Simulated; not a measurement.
All numbers below come from DFT PBE, scalar-relativistic, plane waves, PAW. The screen uses 420 eV, coarse Γ-centred meshes (up to 0.6 Å⁻¹ on the start cell), Gaussian smearing of 0.15 eV, tolerances of 0.08 eV/Å and 0.8 GPa and 16 steps at most, with the symmetry of each start kept. Magnetic atoms start with parallel moments. Energies are free energies per atom, good to about 0.1 eV/atom between metallic cells, end volumes are rough, and groups of ends are read at 0.1 Å.

Two unrelaxed guesses for RbMnF₄:

A.

```cif
data_structure
_symmetry_space_group_name_H-M 'P4/mmm'
_symmetry_Int_Tables_number 123
_cell_length_a 4.3111
_cell_length_b 4.3111
_cell_length_c 6.1254
_cell_angle_alpha 90.000
_cell_angle_beta 90.000
_cell_angle_gamma 90.000
_cell_volume 113.84
loop_
_atom_site_label
_atom_site_type_symbol
_atom_site_symmetry_multiplicity
_atom_site_Wyckoff_symbol
_atom_site_fract_x
_atom_site_fract_y
_atom_site_fract_z
_atom_site_occupancy
Rb1 Rb 1 c 0.50000 0.50000 0.00000 1
Mn1 Mn 1 b 0.00000 0.00000 0.50000 1
F1 F 4 i 0.00000 0.50000 0.25794 1
```

B.

```cif
data_structure
_symmetry_space_group_name_H-M 'P4/mmm'
_symmetry_Int_Tables_number 123
_cell_length_a 5.1330
_cell_length_b 5.1330
_cell_length_c 4.6115
_cell_angle_alpha 90.000
_cell_angle_beta 90.000
_cell_angle_gamma 90.000
_cell_volume 121.50
loop_
_atom_site_label
_atom_site_type_symbol
_atom_site_symmetry_multiplicity
_atom_site_Wyckoff_symbol
_atom_site_fract_x
_atom_site_fract_y
_atom_site_fract_z
_atom_site_occupancy
Rb1 Rb 1 b 0.00000 0.00000 0.50000 1
Mn1 Mn 1 d 0.50000 0.50000 0.50000 1
F1 F 4 o 0.21731 0.50000 0.50000 1
```

Question: Compare their energies before and after the relaxation.

Answer: As given, A is lower by 1.37 eV/atom. Relaxed, B is lower by 0.16 eV/atom, so the order turns round. A goes from P4/mmm at 19.0 Å³/atom to P4/mmm at 14.3 Å³/atom and gains 0.55 eV/atom. B goes from P4/mmm at 20.3 Å³/atom to P4/mmm at 26.9 Å³/atom and gains 2.09 eV/atom. The closest pair in A goes from Mn–F at 2.62 Å to Mn–F at 2.15 Å. The closest pair in B goes from Mn–F at 1.45 Å to Mn–F at 1.80 Å. At the end: counting F atoms around Mn and Rb (those within 1.25 times the shortest such distance or 1.15 times the sum of covalent radii; the shortest distance is added where it is long for a bond), A has Rb 8, Mn 8 and B has Rb 8 from 3.3 Å, Mn 4. The lowest end among all the guesses of this search lies 0.20 eV/atom under the better of the two.

No Hubbard U is applied to the 3d shell of Mn. Other magnetic orders may lie lower.

Run times: of two of the runs behind this (PBE cell relaxation; inputs of 6 atoms), the shorter needed 70 s of wall time and the longer 1.7 min, on one thread of Intel Xeon at 2.5 GHz (Skylake/Cascade Lake). Launch command: `dft run input.yaml --threads 1 --pin off --max-ram 2560MiB --backend cpu --events-out ev --progress --plain --runs-dir out`. The hosts were shared, and the program was a development build.
